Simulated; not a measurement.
**AlAs (F-43m): band structure from a Python script**

Wanted for AlAs (F-43m): a band structure.

Computed with the Python package of the program. Level of theory: DFT PBE, plane waves, PAW.

### 1 The structure

It takes space group F-43m (No. 216, cubic). The conventional cell has a = 5.661 Å, b = 5.661 Å, c = 5.661 Å, α = 90.00°, β = 90.00°, γ = 90.00°. Al (site symmetry -43m) is surrounded by 4 As at 2.45 Å. As (site symmetry -43m) has 4 Al at 2.45 Å as nearest neighbours.

No structure file is read: the coordinates are typed or built in the script.

### 2 The code

Input file bands.py:

```python
"""Band structure of AlAs."""

import sys

import dft
import matplotlib.pyplot as plt
import numpy as np

lattice = dft.Lattice.of(
    [0.0, 2.8304, 2.8304],
    [2.8304, 0.0, 2.8304],
    [2.8304, 2.8304, 0.0],
)
sites = [
    ("Al", [0.0, 0.0, 0.0]),
    ("As", [0.25, 0.25, 0.25]),
]
crystal = dft.Crystal(lattice=lattice)
for symbol, position in sites:
    crystal = crystal.atom(symbol, position)

# vertices of the path, as fractions of the reciprocal vectors
path = [
    ("K", (-0.375, 0.0, 0.375)),
    ("G", (0.0, 0.0, 0.0)),
    ("L", (0.0, 0.0, 0.5)),
    ("W", (-0.5, -0.25, 0.25)),
    ("X", (-0.5, -0.5, 0.0)),
]
job = (
    crystal.calculation()
    .kpoints(mesh=(6, 6, 6))
    .pseudopotentials("paw")
    .basis(420)
    .functional(dft.Functional.PBE)
    .occupations(dft.OccupationsMethod.FIXED)
    .band_structure([point for _, point in path], intervals=4)
    .scf(extra_bands=6)
    .potential()
)
try:
    out = job.run(threads=1)
except dft.NonConvergedError as error:
    sys.exit(f"no convergence: {error}")
except dft.RefusalError as error:
    sys.exit(f"input refused: {error}")
summary = out.report

for key in ("converged", "n_iterations", "n_electrons", "n_kpoints", "n_pw", "n_symmetry_ops", "free_energy_ev", "fermi_energy_ev"):
    print(f"{key:18s} {summary[key]}")

v = out.potential()
line = v.v_es_ev.mean(axis=(0, 1))
print("planar mean of the electrostatic potential along the third grid axis (eV):")
print(np.round(line[:: max(len(line) // 12, 1)], 3))

bands = out.band_structure()
fermi = bands.fermi_energy_ev
print(f"zero of the bands: {fermi:.3f} eV, the Fermi level found on the SCF mesh")
reciprocal = 2 * np.pi * np.linalg.inv(out.lattice.cell_ang).T
steps = np.linalg.norm(np.diff(bands.kpoints_frac @ reciprocal, axis=0), axis=1)
distance = np.concatenate([[0], np.cumsum(steps)])
fig, ax = plt.subplots(figsize=(5, 4))
for channel, colour in zip(bands.channels, ("C0", "C3")):
    ax.plot(distance, channel.eigenvalues_ev - fermi, colour, lw=1)
ax.set_xticks(distance[::4], [label for label, _ in path])
ax.set(ylim=(-4, 4), ylabel="E - E_F (eV)", xlim=(0, distance[-1]))
ax.grid(axis="x")
fig.savefig("bands.png", dpi=100)
first = bands.channels[0].eigenvalues_ev - fermi
near = np.argsort(np.abs(first.mean(axis=0)))[:4]
for band in sorted(near):
    print(f"band {band + 1}: {first[:, band].min():.3f} to {first[:, band].max():.3f} eV")
```

### 3 What the engine is handed

The package turns the script's settings into the engine's input:

```yaml
crystal:
  lattice:
    - [0.0, 2.8304, 2.8304]
    - [2.8304, 0.0, 2.8304]
    - [2.8304, 2.8304, 0.0]
  atoms:
    - { symbol: Al, position: [0.0, 0.0, 0.0] }
    - { symbol: As, position: [0.25, 0.25, 0.25] }
basis:
  ecutwfc: 420.0
kpoints:
  mp_grid:
    grid: [6, 6, 6]
  band_path:
    path:
      - [-0.375, 0.0, 0.375]
      - [0.0, 0.0, 0.0]
      - [0.0, 0.0, 0.5]
      - [-0.5, -0.25, 0.25]
      - [-0.5, -0.5, 0.0]
    npoints: 4
hamiltonian:
  xc: pbe
  pseudopotentials:
    kind: paw
scf:
  n_extra_bands: 6
  occupations:
    method: fixed
output:
  write_potential: true
```

### 4 Running it

Started as:

```console
> python bands.py
```

**Question.** What results will this script give? Wanted: free energy; gap on the path; valence top / conduction bottom.

The runs gave:

| quantity | value |
| --- | --- |
| free energy | -5394.5912 eV (-2697.2956 eV/atom) |
| gap on the path | 1.44 eV, indirect |
| valence top / conduction bottom | at Γ / at X |

In words: The path gives a gap of 1.44 eV, indirect (valence top at Γ, conduction bottom at X); points off the path could narrow it. Measured gap of AlAs: 2.363 eV (indirect; 295 K; a printed reference work, data compilation). This calculation gives 1.44 eV (-39.0 %). Semilocal functionals underestimate gaps, which is the main cause of such a shortfall; excitons and temperature, left out, lower measured gaps and so can't explain it. The zero of the levels is a convention of the potentials, so an absolute Fermi energy is no work function. Gaps and levels are Kohn-Sham values on a finite set of k-points, without spin-orbit coupling.

**Sources of the measured values.**

From a printed reference work, data compilation, for a bulk crystal of AlAs at 295 K: band gap 2.363 eV (indirect).

Timing: of two timed runs behind this (inputs of 2 atoms), the shorter took 1.4 s of wall time and the longer 2.4 s, on one thread of Arm Neoverse V2. The hosts were shared, and the program was a development build.
